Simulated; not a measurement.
**A sheet of MgI2 under strain**

A free-standing layer, 3 atoms in a cell of 4.039 × 4.039 Å at 120° (1H type), 3.69 Å between its outer nuclei, built from a prototype, its stability not tested in these runs. The program: PBE+D3(BJ), PAW, 420 eV, 6×6×1 mesh. It is strained by x per cent equally along both axes, atoms relaxed; y is the tensile stress along x per length. The small cell can't ripple, as a free sheet would under compression.

| x (%) | y (N/m) |
| --- | --- |
| -4.0 | ? |
| -2.0 | -1.20 |
| 0.0 | 0.00 |
| 2.0 | 0.99 |
| 4.0 | 1.80 |
| 7.0 | 2.74 |

Problem. Fit y = c1 x + c2 x² to the other rows, give the stiffness, and predict the missing row.

Solution. Least squares on the rows shown. y = 0.5446 x − 0.02210 x². The stiffness C11 + C12 is 100 c1 = 54 N/m, and the parabola would peak at x = 12 %, far outside the rows, so that is no strength. At x = -4.0 the fit asked for gives -2.53 N/m. The run gave -2.65 N/m, so the fit is 0.12 N/m too high, 2.2 % of the span of the series, against an rms of 0.02 N/m on the fitted rows. The row lies outside the fitted range. With a term in x³ added, a fit to the same known rows predicts -2.64 N/m, so most of the miss is curvature that the known rows already hold.

Wall times with 3 atoms in the input, where recorded: PBE+D3(BJ) cell relaxation, 36 s; PBE+D3(BJ) relaxation (5 runs), 69 to 86 s each. They ran on one thread (processor not recorded). This isn't a like-for-like benchmark. The program was a development build.
